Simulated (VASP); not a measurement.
# Cr (P6_3/mmc) in VASP: notebook, part 2 of 2

VASP 6.6.1. Earlier steps stand in the parts before.

**4. Relaxation of cell and atoms, PBEsol, collinear spin, typed start**

INCAR reads:

```
SYSTEM = Cr
  ALGO = Normal
  EDIFF = 1E-7
  EDIFFG = -0.04
  ENCUT = 600
  GGA = PS
  IBRION = 2
  ISIF = 3
  ISMEAR = 0
  ISPIN = 2
  LASPH = .True.
  LCHARG = .False.
  LMAXMIX = 4
  LORBIT = 11
  LREAL = .False.
  LWAVE = .False.
  MAGMOM = 1.29 1.29 0.25 0.25
  NELM = 150
  NSW = 90
  PREC = Accurate
  SIGMA = 0.1
```

KPOINTS reads:

```
k-points
0
Gamma
  9 9 2
  0 0 0
```

POSCAR reads:

```
Cr
1.0
    2.7166313329      0.0000000000      0.0000000000
   -1.3583156664      2.3526717470      0.0000000000
    0.0000000000      0.0000000000      8.7616722377
Cr
4
Direct
    0.0000000000      0.0000000000      0.0000000000
    0.0000000000      0.0000000000      0.5000000000
    0.3333333333      0.6666666667      0.7500000000
    0.6666666667      0.3333333333      0.2500000000
```

Potentials or basis: VASP PAW PBE potentials, release 64 (Cr_pv).

Run with:

```
$ cat potpaw_PBE.64/Cr_pv/POTCAR > POTCAR
$ mpirun -np 1 vasp_std > vasp.out
```

OUTCAR:

```text
SYSTEM = Cr
   EDIFF = 1E-7
   EDIFFG = -0.04
   ENCUT = 600
   GGA = PS
   IBRION = 2
   ISIF = 3
   ISMEAR = 0
   ISPIN = 2
   LASPH = .True.
   LORBIT = 11
   LREAL = .False.
   NELM = 150
   NSW = 90
   PREC = Accurate

 ion  position               nearest neighbor table
   1  0.000  0.000  0.000-   3 2.69   4 2.69   3 2.69   4 2.69   4 2.69   3 2.69
   2  0.000  0.000  0.500-   3 2.69   4 2.69   3 2.69   4 2.69   4 2.69   3 2.69
   3  0.333  0.667  0.750-   1 2.69   2 2.69   1 2.69   2 2.69   1 2.69   2 2.69
   4  0.667  0.333  0.250-   1 2.69   2 2.69   1 2.69   2 2.69   1 2.69   2 2.69

  LATTYP: Found a hexagonal cell.
 ALAT       =     2.7166313329
 C/A-ratio  =     3.2251973728

  Lattice vectors:

 A1 = (   2.7166313329,   0.0000000000,   0.0000000000)
 A2 = (  -1.3583156664,   2.3526717470,   0.0000000000)
 A3 = (   0.0000000000,   0.0000000000,   8.7616722377)

Analysis of symmetry for initial positions (statically):
=====================================================================
 Subroutine PRICEL returns:
 Original cell was already a primitive cell.

 Routine SETGRP: Setting up the symmetry group for a
 hexagonal supercell.

 Subroutine GETGRP returns: Found 24 space group operations
 (whereof 12 operations were pure point group operations)
 out of a pool of 24 trial point group operations.

The static configuration has the point symmetry D_3d.
 The point group associated with its full space group is D_6h.

Analysis of symmetry for dynamics (positions and initial velocities):
=====================================================================
 Subroutine PRICEL returns:
 Original cell was already a primitive cell.

 Routine SETGRP: Setting up the symmetry group for a
 hexagonal supercell.

 Subroutine GETGRP returns: Found 24 space group operations
 (whereof 12 operations were pure point group operations)
 out of a pool of 24 trial point group operations.

The dynamic configuration has the point symmetry D_3d.
 The point group associated with its full space group is D_6h.

Analysis of structural, dynamic, and magnetic symmetry:
=====================================================================
 Subroutine PRICEL returns:
[... 154 lines left out ...]

 number of electron      48.0000006 magnetization       3.0103769

 Free energy of the ion-electron system (eV)
  ---------------------------------------------------
  ext. energy  EPLUGINS =         0.00000000
  ---------------------------------------------------
  free energy    TOTEN  =       -37.97739668 eV

  energy without entropy =      -37.94139152  energy(sigma->0) =      -37.95939410

 E-fermi :   8.1870     XC(G=0): -12.7179

 val. band max:        8.1745300626   @ k =   0.0000   0.0000   0.0000
 cond. band min:       8.1877583452   @ k =   0.3333   0.0000   0.0000
 fundamental gap:      0.0132282826
 Fermi energy:         8.1870214479

 spin component 1

 k-point     1 :       0.0000    0.0000    0.0000
  band No.  band energies     occupation
      1     -35.1823      1.00000
      2     -35.0742      1.00000
      3     -34.9499      1.00000
      4     -34.9499      1.00000
      5     -34.9477      1.00000
      6     -34.9477      1.00000
[... 1685 lines left out ...]
  FREE ENERGIE OF THE ION-ELECTRON SYSTEM (eV)
  ---------------------------------------------------
  free  energy   TOTEN  =       -39.2405766097 eV

  energy  without entropy=      -39.2011618827  energy(sigma->0) =      -39.22086925

[... ionic steps 4 to 9 ...]

--------------------------------------- Ionic step       10  -------------------------------------------

 number of electron      48.0000008 magnetization       0.0000002

------------------------ aborting loop because EDIFF is reached ----------------------------------------
[... 75 lines left out ...]
 number of electron      48.0000014 magnetization      -0.0000001

 number of electron      48.0000014 magnetization       0.0000001

 Free energy of the ion-electron system (eV)
  ---------------------------------------------------
  ext. energy  EPLUGINS =         0.00000000
  ---------------------------------------------------
  free energy    TOTEN  =       -39.33995671 eV

  energy without entropy =      -39.30688348  energy(sigma->0) =      -39.32342010

 E-fermi :  10.8164     XC(G=0): -13.8749

 val. band max:       10.8125689122   @ k =   0.0000   0.0000   0.0000
 cond. band min:      10.8281095346   @ k =   0.4444   0.0000   0.5000
 fundamental gap:      0.0155406225
 Fermi energy:        10.8163881941

 spin component 1

 k-point     1 :       0.0000    0.0000    0.0000
  band No.  band energies     occupation
      1     -32.3739      1.00000
      2     -31.9858      1.00000
      3     -31.9603      1.00000
      4     -31.5564      1.00000
      5     -31.4384      1.00000
      6     -31.4384      1.00000
[... 1607 lines left out ...]
  FREE ENERGIE OF THE ION-ELECTRON SYSTEM (eV)
  ---------------------------------------------------
  free  energy   TOTEN  =       -39.3399567074 eV

  energy  without entropy=      -39.3068834845  energy(sigma->0) =      -39.32342010

 reached required accuracy - stopping structural energy minimisation

 total charge

# of ion       s       p       d       tot
------------------------------------------
    1        0.445   6.395   4.264  11.104
    2        0.445   6.395   4.264  11.104
    3        0.445   6.397   4.257  11.099
    4        0.445   6.397   4.257  11.099
--------------------------------------------------
tot          1.780  25.586  17.041  44.407

 magnetization (x)

# of ion       s       p       d       tot
------------------------------------------
    1        0.000   0.000  -0.000  -0.000
    2        0.000   0.000  -0.000  -0.000
    3       -0.000   0.000   0.000   0.000
    4       -0.000   0.000   0.000   0.000
--------------------------------------------------
tot          0.000   0.000  -0.000   0.000
```

Wall time 7.3 min (1 thread of Intel Xeon 6975P-C (Granite Rapids), shared host); peak memory 0.27 GiB.

Results:

| Quantity | Value |
| --- | --- |
| Free energy | -39.3400 eV |
| Relaxed volume | 11.43 Å³/atom |
| Relaxed cell | a = 2.470 Å, b = 2.470 Å, c = 8.654 Å, α = 90.00°, β = 90.00°, γ = 120.00° |
| Space group after relaxing (to 0.05 Å) | P6_3/mmc (No. 194) |
| Energy gained by relaxing | 340.6 meV/atom |
| Ionic steps | 12 |
| Pressure after relaxing | 0.1 GPa |
| Band gap on the k mesh | none (metal or under the smearing width) |
| Net moment | 0.00 μB per cell |
| Valence electrons inside the program's atomic spheres | Cr 11.10 |

Step by step:
| step | energy change (eV) | largest force (eV/Å) | pressure (GPa) | volume (Å³) |
| --- | --- | --- | --- | --- |
| 1 | 0.0000 | 0.0000 | -31.33 | 56.00 |
| 2 | 0.8299 | 0.0000 | 89.23 | 36.62 |
| 3 | -1.2632 | 0.0000 | -2.35 | 46.11 |
| 4 | -1.2662 | 0.0000 | -0.54 | 45.78 |
| 5 | -1.2662 | 0.0000 | 0.55 | 45.59 |
| 6 | -1.2938 | 0.0000 | 1.09 | 45.49 |
| 7 | -1.3537 | 0.0000 | 2.89 | 45.19 |
| 8 | -1.1165 | 0.0000 | 11.04 | 44.40 |
| 9 | -1.3559 | 0.0000 | 3.37 | 45.14 |
| 10 | -1.3581 | 0.0000 | -1.97 | 46.13 |
| 11 | -1.3623 | 0.0000 | 0.34 | 45.68 |
| 12 | -1.3626 | 0.0000 | 0.06 | 45.72 |

Final structure:
```xyz
4
Lattice="2.4700 0.0000 0.0000 -1.2350 2.1391 0.0000 0.0000 0.0000 8.6536" Properties=species:S:1:pos:R:3 pbc="T T T"
Cr    2.4700    0.0000    0.0000
Cr    2.4700    0.0000    4.3268
Cr    0.0000    1.4261    6.4902
Cr    1.2350    0.7130    2.1634
```

Caveat: the volume moved by over 15 % at a fixed basis, so the end points are rough; the PAW data sets were made with another functional, which shifts forces and pressure a little.

**5. The runs side by side**

| task | cell | cutoff (eV) | mesh quality | gap on the mesh (eV) | pressure (GPa) | moment (μB) |
| --- | --- | --- | --- | --- | --- | --- |
| single point | P6_3/mmc, 14.0 Å³/atom | 520 | not flagged | none | -31.2 | 3.01 |
| single point | P6_3/mmc, 11.46 Å³/atom | 520 | coarse | none | -0.5 | 0.00 |
| relaxation of cell and atoms | relaxed | 600 | not flagged | none | 0.1 | 0.00 |

Alike in all rows: level PBEsol; potentials or basis VASP PAW PBE potentials, release 64 (Cr_pv); spin collinear, typed start; k mesh 9 × 9 × 2; smearing gaussian 0.1 eV.

Caveats: some runs use coarse meshes; the PAW data sets were made with another functional, which shifts forces and pressure a little; the pressure on the cell as given is tens of GPa (some runs); the volume moved by over 15 % at a fixed basis, so the end points are rough (some runs).

Total energies depend on the potentials used, so only differences within one code and one set of settings carry meaning.
